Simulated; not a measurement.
# LaAs: the cell at several levels of theory

An exercise on one series of results from a longer session: the logs are not shown, and one member is left open.

Program: an electronic-structure code. PAW datasets, plane waves, zero pressure. Values at 0 K without nuclear motion; spin polarisation is off, and the phase may be a hypothetical one.

## The structure to begin with

This is the cell as the run starts from it, not yet at rest; its lengths are not the crystal's.

Space group Pm-3m (No. 221), cubic; a = 4.127 Å in the conventional setting, 35.14 Å³ an atom. Around La lie 8 As at 3.57 Å; around As lie 8 La at 3.57 Å.

As a file:

Space group Pm-3m (No. 221). a = 4.127 Å, b = 4.127 Å, c = 4.127 Å, α = 90.00°, β = 90.00°, γ = 90.00°
```json
{"atom": "La", "site": "1a", "symmetry": "m-3m", "x": "0.0000", "y": "0.0000", "z": "0.0000"}
{"atom": "As", "site": "1b", "symmetry": "m-3m", "x": "0.5000", "y": "0.5000", "z": "0.5000"}
```

Set-up of the first run:

Input file input.yaml:

```yaml
crystal:
  lattice:
    - [4.1268581549, 0.0, 0.0]
    - [0.0, 4.1268581549, 0.0]
    - [0.0, 0.0, 4.1268581549]
  atoms:
    - { symbol: La, position: [0.0, 0.0, 0.0] }
    - { symbol: As, position: [0.5, 0.5, 0.5] }
kpoints:
  mp_grid: { grid: [6, 6, 6] }
hamiltonian:
  xc: pbe
scf:
  occupations: { method: fermi_dirac, width: 0.02 }
relax:
  f_tol: 0.005
  cell: {}
```

Steps of the session up to this table: Relaxing with PBE; Relaxation with r2SCAN; Relaxing with PBEsol; Relaxing with LDA; Relaxing with HSE06.

One of the session's tables, all rows but one given; the rest of the session is left out.

| level | a (Å) | volume (Å³/atom) |
| --- | --- | --- |
| PBE | 3.744 | 26.242 |
| r2SCAN | 3.744 | 26.242 |
| PBEsol | 3.686 | 25.034 |
| LDA | ? | ? |
| HSE06 | 3.725 | 25.850 |

Estimate the missing values for LDA.

As computed: a (Å): 3.656; volume (Å³/atom): 24.425. In the column «a (Å)» it is the lowest.

The first relaxation changed the volume by -25.3 % from the start. The volume spreads over 7.4 % between the levels. The meshes differ: PBE 6×6×6, r2SCAN 6×6×6, PBEsol 6×6×6, LDA 6×6×6, HSE06 4×4×4.

To keep in mind: Warnings in the runs' records: filled band counts differ across k points.

Wall-clock times with 2 atoms in the input: LDA relaxation, 12 s; PBEsol relaxation, 13 s; r2SCAN relaxation, 17 s; PBE relaxation, 30 s; HSE06 relaxation, 2.7 min. They ran on 2 threads (processor not recorded). The times give a sense of scale, and aren't a controlled comparison. The program was a development build.
